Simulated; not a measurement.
The cell below belongs to a search over invented structures; it isn't taken from experiment.

Input and command of a plane-wave DFT calculation:

```yaml
crystal:
  lattice:
    - [1.57147707, 0.90729271, 12.83105656]
    - [-1.57147707, 0.90729271, 12.83105656]
    - [0.0, -1.81458542, 12.83105656]
  atoms:
    - { symbol: Cu, position: [0.2, 0.2, 0.2] }
    - { symbol: Cu, position: [0.8, 0.8, 0.8] }
    - { symbol: Sn, position: [0.0, 0.0, 0.0] }
    - { symbol: Sn, position: [0.6, 0.6, 0.6] }
    - { symbol: Sn, position: [0.4, 0.4, 0.4] }
basis:
  ecutwfc: 420
kpoints:
  mp_grid: { grid: [6, 6, 6] }
hamiltonian:
  xc: pbe
scf:
  occupations: { method: gaussian, width: 0.1 }
  lower_state_search: "off"
output:
  forces: true
  stress: true
  eigenvalues: true
relax:
  adjacent_minimum: "off"
  f_tol: 0.04
  max_steps: 70
  cell: { stress_tol: 0.4 }
```

```bash
dft run input.yaml --threads 1 --pin off --max-ram 2560MiB --backend cpu --events-out ev --progress --plain --runs-dir out
```

Processor: Intel(R) Xeon(R) Processor @ 2.50GHz (Skylake/Cascade Lake), 1 thread, on a host shared with other jobs.

How long does it run, and how much memory does it take?

About 3.1 min, peak memory 0.49 GiB. It solves 48 bands at 32 k points (after reduction by symmetry) with about 2165 plane waves (on the last cell), in 60 SCF iterations over 8 ionic steps.
